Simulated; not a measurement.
CsCl in the CsCl structure, relaxed with r2SCAN, was run under altered settings. All numbers are computed, without spin polarisation but where a row says otherwise.

```xyz
2
Lattice="4.1407 0.0000 0.0000 0.0000 4.1407 0.0000 0.0000 0.0000 4.1407" Properties=species:S:1:pos:R:3 pbc="T T T"
Cs    0.0000    0.0000    0.0000
Cl    2.0703    2.0703    2.0703
```

The base run's other keys:
```yaml
kpoints:
  mp_grid: { grid: [4, 4, 4] }
hamiltonian:
  xc: hse06
scf:
  occupations: { method: fixed }
  n_extra_bands: 4
```

It takes 10 iterations with 1357 plane waves at 420 eV and 10 k points, and leaves a mean stress of +0.43 GPa. The gap over this mesh is 6.527 eV.

Outcomes, with energy and stress as changes against the base:

| setting | outcome | ΔF (meV/atom) | Δ mean stress (GPa) | gap on the mesh (eV) | iterations |
| --- | --- | --- | --- | --- | --- |
| hamiltonian.xc: r2scan50 (cutoff then 500 eV) | converged | – | -0.8 | 9.416 | 12 |
| scf.exx.singularity: regularized | converged | -0.2 | 0.0 | 6.527 | 11 |
| PBE hybrid, exx coeff 0.75, omega 0.2078 1/Å | converged | – | -0.8 | 9.257 | 15 |
| PBE hybrid, exx coeff -0.2, unscreened | refused | – | – | – | – |
| kpoints.mp_grid.grid: [1, 1, 8] | converged, warned | +1030 | +9.8 | 6.441 | 11 |

A dash marks a value that wasn't obtained or can't be compared. Stress is positive in compression. Its mean hides that meshes of lower symmetry stress the axes unequally.

- hamiltonian.xc: r2scan50. The cutoff follows the functional, from 420 to 500 eV. The mean stress moves by -0.8 GPa and the gap on the mesh by +2.889 eV (to 9.416). It's another functional on the same cell, so totals aren't comparable.
- PBE hybrid, exx coeff 0.75, omega 0.2078 1/Å. That is 75 % exact exchange, screened with ω = 0.2078 1/Å, against HSE06's 25 % screened at 0.208 1/Å. The mean stress moves by -0.8 GPa and the gap on the mesh by +2.731 eV (to 9.257). Totals of different functionals aren't comparable.
- PBE hybrid, exx coeff -0.2, unscreened. It is rejected at once. Error: invalid value for `hamiltonian.xc.exx.coeff`: must be finite and in (0, 1]; got -0.2
- kpoints.mp_grid.grid: [1, 1, 8]. The free energy moves by +1030 meV an atom, the mean stress by +9.8 GPa and the gap on the mesh by -0.086 eV (to 6.441). The mesh breaks the crystal's symmetry, so the stress, and any force that symmetry no longer fixes, lose it too. The mesh is too coarse. Warned: symmetry narrowed by mesh.

Within 1 meV an atom, 0.1 GPa and 0.005 eV of the base stay: scf.exx.singularity: regularized.

Spin-orbit coupling is left out.

The program warns that its thresholds are loose for a hybrid's stress.

The meshes of the hybrids are coarse, so their gaps aren't converged to the digits shown.

Time and hardware: 5 of the runs behind this (inputs of 2 atoms) needed 22 to 73 s of wall time each (median 53 s), on 4 threads (processor not recorded). Of these: HSE06 single point, 52 s. Launch command: `dft run input.yaml --threads 4 --pin off --max-ram 3686MiB --backend cpu --events-out ev --progress --plain --runs-dir out`. The program was a development build.
